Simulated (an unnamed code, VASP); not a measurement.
# Cross-check of Si32C31 (V_C (C site 1)) between VASP and the unnamed code, part 2 of 2

Wanted: the spread between two codes on one cell, functional and k mesh. The cell is taken from a series of runs on this material, whose earlier steps may have relaxed, scaled, displaced or heated it; both programs get it as it stands.

VASP 6.6.1 and the unnamed code.

So far: Set-up; the unnamed code: single point, HSE06.

In doubt: the hybrid run may have settled on a false gap or state (step 2), so the values of those runs are not to be relied on; a hybrid run on one k-point (step 2), which bears on gaps, levels and energies.

### 3. VASP: single point, HSE06

Level of this step: HSE06, spin-polarised from a ferrimagnetic start; plane waves and PAW (Si, C) (VASP).

The same cell, functional, mesh and smearing now go to VASP, with its own data sets.

Lines of VASP's logs that name or quote its potential files are left out.

The run reads the wave functions of an earlier VASP run, which isn't shown here.

The input, INCAR:

```
SYSTEM = Si32C31
PREC = Accurate
ENCUT = 520
EDIFF = 1E-06
NELM = 100
ISMEAR = -1
SIGMA = 0.01
LREAL = Auto
ALGO = Normal
LHFCALC = .TRUE.
AEXX = 0.25
GGA = PE
HFSCREEN = 0.208
LASPH = .TRUE.
NBANDS = 170
ISPIN = 2
MAGMOM = 0.01 0.01 0.01 0.01 0.01 0.01 0.01 0 0.01 0.01 0 0.01 0.01 0.01 0.01 0.01 0.01 0 0.01 0.01 0.01 0.01 0.01 0.01 0.01 0.01 0.01 0.01 0 0.01 0.01 0.01 0 0 0 0 0 0 -0.01 0 0 0 -0.01 0 0 0 -0.01 0 0 0 -0.01 0 0 0 -0.01 0 0 0 -0.01 0 0 0 -0.01
PRECFOCK = Fast
LORBIT = 11
LWAVE = .FALSE.
LCHARG = .FALSE.
ISIF = 2
NUPDOWN = 2
```

The input, POSCAR:

```
Si32C31
1.0
    8.7594544956      0.0000000000      0.0000000000
    0.0000000000      0.0000000000     -8.7594544956
    0.0000000000      8.7594544956      0.0000000000
Si C
32 31
Direct
    0.9993954891      0.9992829617      0.9989975006
    0.9979581800      0.2507333272      0.2504525860
    0.2509521114      0.9981214175      0.2502446665
    0.2509556713      0.2505329962      0.9978376657
    0.9989674647      0.9989717053      0.5010313942
    0.9989208630      0.2490006054      0.7511191453
    0.2490182959      0.9989742624      0.7510782068
    0.2426136708      0.2435732643      0.5074266577
    0.9989494347      0.5013095468      0.9986880845
    0.9989042453      0.7514259563      0.2487037505
    0.2425623812      0.5077531860      0.2432463438
    0.2490134134      0.7513734796      0.9986870266
    0.9977576214      0.4996931864      0.4994085106
    0.9992625325      0.7510702177      0.7507869361
    0.2506221548      0.4996932109      0.7522850153
    0.2506300857      0.7525745210      0.4994108794
    0.5013727630      0.9988084338      0.9985372961
    0.5077022792      0.2426149286      0.2423505883
    0.7515146807      0.9988110553      0.2486793786
    0.7515158502      0.2489587616      0.9985394968
    0.4998039229      0.9981169646      0.4990937200
    0.4995974915      0.2507260036      0.7520901825
    0.7510455103      0.9992801723      0.7506573599
    0.7522063017      0.2505273795      0.4990959297
    0.4997921678      0.4993626962      0.9978424475
    0.4995914030      0.7523614797      0.2504491172
    0.7521974629      0.4993677671      0.2502467399
    0.7510375153      0.7509351602      0.9990035598
    0.5067682046      0.5077288893      0.5074595053
    0.5013371266      0.7514121403      0.7511309918
    0.7513535682      0.5013139079      0.7510847167
    0.7513516883      0.7513637949      0.5010355473
    0.1264936288      0.1265713880      0.3737293961
    0.1264857837      0.3740134578      0.1262839878
    0.3742127356      0.1254228186      0.1251461158
    0.1251721612      0.1251650722      0.8749796494
    0.1258468763      0.3765169411      0.6241862661
    0.3763155748      0.1265699043      0.6235465497
    0.3751575281      0.3751617900      0.8749387917
    0.1258437761      0.6244905267      0.3762234287
    0.1251756394      0.8752659409      0.1248760367
    0.3763121906      0.6238285976      0.1262887061
    0.3751629111      0.8752320079      0.3748763957
    0.1250569627      0.6252671676      0.8749001885
    0.1250635880      0.8751742047      0.6249869663
    0.3738071746      0.6244849725      0.6242039855
    0.3752194216      0.8749887883      0.8746979946
    0.6249153631      0.1254156167      0.3758277963
    0.6248996467      0.3761033837      0.1251496692
    0.8754748399      0.1250369621      0.1247558259
    0.8750897312      0.3751630927      0.3748774925
    0.6252953393      0.1250340138      0.8745884352
    0.6237616398      0.3740123637      0.6235579344
    0.8750655815      0.1251548768      0.6248778187
    0.8753354678      0.3751135632      0.8746937691
    0.6237552544      0.6238317509      0.3737367580
    0.6252854111      0.8748526679      0.1247644183
    0.8750523549      0.6251532922      0.1248798944
    0.8753376023      0.8749823320      0.3748373649
    0.6251620929      0.6251490049      0.8749851290
    0.6251694016      0.8752602688      0.6248775108
    0.8751523742      0.6252659617      0.6249850151
    0.8751743314      0.8751431787      0.8748658796
```

The input, KPOINTS:

```
Automatic mesh
0
Gamma
1 1 1
0 0 0
```

The projector-augmented-wave data sets are Si and C (PBE family, release 64).

Run with:

```
export OMP_NUM_THREADS=4
mpirun -np 1 vasp_gam
```

Numbers of over 12 decimals in the logs are rounded to 6 here.

Output:

```text
[banner, memory and clock lines left out]
running    1 mpi-ranks, on    1 nodes
[...]
Offloading initialized ...    1 GPUs detected
[...]
LDA part: xc-table for (Slater+PW92), standard interpolation
 found WAVECAR, reading the header
 POSCAR, INCAR and KPOINTS ok, starting setup
[...]
reading WAVECAR
 the WAVECAR file was read successfully
 initial charge from wavefunction
 entering main loop
       N       E                     dE             d eps       ncg     rms          rms(c)
DAV:   1    -0.539939578016E+03   -0.53994E+03   -0.95564E+00   684   0.740E+00    0.149E+01
DAV:   2    -0.539995124141E+03   -0.55546E-01   -0.26944E-01   736   0.115E+00    0.106E+01
DAV:   3    -0.539976428795E+03    0.18695E-01   -0.14166E-02   774   0.288E-01    0.621E+00
DAV:   4    -0.539970262710E+03    0.61661E-02   -0.47008E-03   740   0.143E-01    0.356E+00
[...]
DAV:   9    -0.539967357149E+03    0.19118E-04   -0.82499E-06   732   0.737E-03    0.213E-01
DAV:  10    -0.539967352482E+03    0.46673E-05   -0.28586E-06   534   0.434E-03    0.122E-01
DAV:  11    -0.539967352062E+03    0.42004E-06   -0.11472E-06   388   0.281E-03
   1 F= -.53996735E+03 E0= -.53996735E+03  d E =-.891564E-11  mag=     2.0000
```

From OUTCAR (step 3):

```text
  FREE ENERGIE OF THE ION-ELECTRON SYSTEM (eV)
  ---------------------------------------------------
  free  energy   TOTEN  =      -539.9673520617 eV

  energy  without entropy=     -539.9673520617  energy(sigma->0) =     -539.96735206

 magnetization (x)
# of ion       s       p       d       tot
------------------------------------------
    1       -0.000   0.007   0.000   0.007
    2        0.000   0.008   0.000   0.008
    3        0.000   0.008   0.000   0.008
    4        0.000   0.008   0.000   0.008
    5        0.000   0.007   0.000   0.007
    6        0.000   0.007   0.000   0.007
    7        0.000   0.007   0.000   0.007
    8        0.000   0.006   0.000   0.006
    9        0.000   0.007   0.000   0.007
   10        0.000   0.007   0.000   0.007
   11        0.000   0.006   0.000   0.006
   12        0.000   0.007   0.000   0.007
   13        0.000   0.008   0.000   0.008
[...]
--------------------------------------------------
tot          0.168   0.052   0.000   0.220
```

The run ends at a pressure of -5.80 GPa, with forces up to 0.35 eV/Å.

### 4. Side by side

Known differences besides the potentials themselves: exact exchange at q = 0 is treated differently, which shows on coarse meshes; VASP keeps PBE cores, the unnamed code makes them for the functional; the cutoff is 420 eV in the unnamed code and 520 eV in VASP (PREC = Accurate, projectors in real space); VASP takes a coarser grid for exact exchange (PRECFOCK = Fast). Total energies have different zeros and are not compared.

The two programs side by side:

```
                             quantity  unnamed  VASP  difference
total moment, fixed by the input (μB)    2.00  2.00        0.00
```

Forces on 7 of the 63 atoms, those with the largest forces and the largest differences (eV/Å; atoms numbered as in POSCAR):

```
atom         unnamed x, y, z            VASP x, y, z
 Si8    -0.128, 0.129, 0.235    -0.138, 0.138, 0.240
Si11  -0.127, -0.233, -0.128  -0.136, -0.241, -0.139
Si18    0.194, -0.194, 0.194    0.205, -0.205, 0.203
Si29    0.234, 0.128, -0.128    0.246, 0.135, -0.135
 C35   -0.017, 0.086, -0.088   -0.026, 0.083, -0.087
 C48   -0.089, 0.019, -0.088   -0.083, 0.024, -0.088
 C49   -0.088, 0.087, -0.018   -0.079, 0.090, -0.024
```

The forces differ by 3.9 meV/Å r.m.s., which is 6.9 % of the r.m.s. force of 0.057 eV/Å (both taken over all components).

### 5. What came out

- r.m.s. force difference (single point, HSE06): 3.9 meV/Å

In words: The r.m.s. force difference is 3.9 meV/Å (single point, HSE06), within the 12 meV/Å picked in this series as the mark of a large difference. Such differences can come from data sets, numerical settings and the points named under the comparisons, not from the functional's error against experiment.

[Lines on the potential files, build, host, timing and source positions are cut from VASP's logs without a mark.]

[Logs are printed without paths, hosts, clocks, repeated set-up lines and the standing remarks that a program may print on its own settings, such as how far it seeks lower states.]

[Hosts, paths, dates, database ids (printed as entryN), source tags and the programs' standing remarks are cut or masked in the printed files.]

[VASP runs that did not converge can be left out without a line of their own.]
